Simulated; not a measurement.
The guess for HfTi2B6 was made by a generator: random cell by space group and Wyckoff sites (P6/mmm, No. 191). The dimensions are guesses.

```cif
data_structure
_symmetry_space_group_name_H-M 'P6/mmm'
_symmetry_Int_Tables_number 191
_cell_length_a 4.4996
_cell_length_b 4.4996
_cell_length_c 4.4004
_cell_angle_alpha 90.000
_cell_angle_beta 90.000
_cell_angle_gamma 120.000
_cell_volume 77.16
loop_
_atom_site_label
_atom_site_type_symbol
_atom_site_symmetry_multiplicity
_atom_site_Wyckoff_symbol
_atom_site_fract_x
_atom_site_fract_y
_atom_site_fract_z
_atom_site_occupancy
Hf1 Hf 1 b 0.00000 0.00000 0.50000 1
Ti1 Ti 2 d 0.33333 0.66667 0.50000 1
B1 B 6 l 0.19241 0.80759 0.00000 1
```

Computed with DFT PBE, scalar-relativistic, plane waves, PAW. Cutoff 420 eV, Gaussian smearing, Γ-centred meshes. Cell and atoms relax first on a coarse mesh and then on a finer one. In between, the cell is made exact in the group found at 0.06 Å. In metals the finer mesh still leaves noise of several meV/atom or more. The steps can't lower the symmetry of their start. No spin polarisation in the relaxation; trial moments died out in a coarse test.

A guess keeps its type if space group and coordination stay and the shape of the cell changes little (axis ratios within about 15 %, angles within 6°); the volume may change.

Question: Will the relaxed cell still be of the starting type?

Answer: It doesn't keep its type. The symmetry stays P6/mmm (No. 191). The volume per atom grows by 23.2 %, from 8.6 to 10.6 Å³. The shortest distance goes from 1.50 Å (B–B) to 1.74 Å (B–B). The ratio c/a of the conventional cell changes by a factor of 0.63. Counting neighbours within 15 % of an atom's shortest distance, the start has B 2, Hf 18, Ti 12 and the end B 2, Hf 12, Ti 6. In detail, at the end around Hf lie 12 B at 2.45 Å and 6 Ti at 3.26 Å; Ti has 6 B at 2.30 Å, 3 Hf at 3.26 Å and 3 Ti at 3.26 Å; B is surrounded by 2 B at 1.74 Å, 2 Ti at 2.30 Å and 2 Hf at 2.45 Å.

```
CELL_PARAMETERS angstrom
5.63824 0.00000 0.00000
-2.81912 4.88286 0.00000
0.00000 0.00000 3.45270
ATOMIC_POSITIONS crystal
Hf 0.00000 0.00000 0.50000
Ti 0.33333 0.66667 0.50000
Ti 0.66667 0.33333 0.50000
B 0.17770 0.82230 0.00000
B 0.17770 0.35539 0.00000
B 0.64461 0.82230 0.00000
B 0.82230 0.17770 0.00000
B 0.82230 0.64461 0.00000
B 0.35539 0.17770 0.00000
```

The last run used a 12×12×12 mesh for its 9-atom cell and Gaussian smearing of 0.10 eV. These runs have no spin–orbit coupling, which can matter for Hf. Symmetry constrained the relaxation, so the result can be a saddle point.

Wall-clock times with 9 atoms in the input, where recorded: PBE single point (2 runs), 11 to 73 s each; PBE cell relaxation (3 runs), 47 s to 5.7 min each. They ran on one thread of AMD EPYC (Zen 3). Launch command: `dft run input.yaml --threads 1 --pin off --max-ram 2560MiB --backend cpu --events-out ev --progress --plain --runs-dir out`. The times give a sense of scale, and aren't a controlled comparison. The hosts were shared, and the program was a development build.
